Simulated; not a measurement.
Elements on the sites of an ideal zinc blende lattice, at a guessed lattice constant:

```
B Al P Ga Sb Tl
1.0
    -5.56566   -5.56566    0.00000
     0.00000    5.56566    5.56566
    -5.56566    5.56566   -5.56566
B Al P Ga Sb Tl
3 3 6 3 6 3
Direct
  0.33333 0.16667 0.66667
  0.66667 0.33333 0.33333
  0.50000 0.50000 0.00000
  0.50000 0.00000 0.00000
  0.00000 0.00000 0.00000
  0.00000 0.50000 0.00000
  0.83333 0.16667 0.91667
  0.66667 0.33333 0.58333
  0.50000 0.50000 0.25000
  0.00000 0.50000 0.25000
  0.16667 0.83333 0.58333
  0.00000 0.00000 0.25000
  0.83333 0.66667 0.66667
  0.66667 0.83333 0.33333
  0.16667 0.83333 0.33333
  0.33333 0.16667 0.91667
  0.16667 0.33333 0.58333
  0.33333 0.66667 0.91667
  0.83333 0.66667 0.91667
  0.66667 0.83333 0.58333
  0.50000 0.00000 0.25000
  0.83333 0.16667 0.66667
  0.16667 0.33333 0.33333
  0.33333 0.66667 0.66667
```

Cell and atoms were relaxed without symmetry on coarser meshes and computed once more. The calculation used an electronic-structure code, DFT PBEsol, scalar-relativistic, plane waves, PAW.

Settings: cutoff 420 eV, Γ-centred mesh 5×5×4 on the computed 24-atom cell, Gaussian smearing of 0.10 eV; no spin polarisation.

The relaxation ran on 2×2×2 (shifted) and then 3×3×2 k points with a smearing of 0.1 eV, from sites shaken by 0.02 Å.

**Question.** What does the relaxation give?

**Answer.** A volume of 22.61 Å³/atom and a gap on the mesh of 0.25 eV. It lies 0.06 eV/atom above the elements' standard states (static lattices, no corrections for gases). The atoms leave their sites by 0.52 Å (root mean square) and 0.97 Å at most, and the cell stretches by up to 2.7 % at fixed volume, so the lattice hasn't survived.

```
CELL_PARAMETERS angstrom
-5.81619 -5.73534 -0.09836
0.12734 5.70463 5.58364
-5.74873 5.56835 -5.57586
ATOMIC_POSITIONS crystal
B 0.35303 0.18638 0.63810
B 0.65411 0.36729 0.33375
B 0.52418 0.48098 0.00922
Al 0.56612 0.03721 0.00093
Al 0.02266 0.01697 0.99739
Al 0.00036 0.48010 0.05095
P 0.88356 0.19206 0.92653
P 0.60206 0.38211 0.53551
P 0.53352 0.48442 0.21381
P 0.94074 0.49740 0.28853
P 0.20941 0.90046 0.58469
P 0.01390 0.00358 0.23674
Ga 0.88923 0.71696 0.66678
Ga 0.68542 0.82144 0.28699
Ga 0.14676 0.83760 0.34187
Sb 0.37714 0.18946 0.88386
Sb 0.10788 0.23762 0.60466
Sb 0.37290 0.65243 0.97627
Sb 0.83405 0.64779 0.92756
Sb 0.61159 0.70928 0.54507
Sb 0.51771 0.03895 0.26599
Tl 0.69734 0.11946 0.66704
Tl 0.18441 0.36247 0.32963
Tl 0.26364 0.62834 0.69657
```

Spin-orbit coupling is left out, which matters for the bands of heavy elements. The gap is read on a mesh, which can miss the band edges, so it can be too wide.

Cost: 2 runs of about 7.9 core-minutes in all (earlier runs that led there not counted), on AMD EPYC 9R45 (Zen 5) (shared hosts).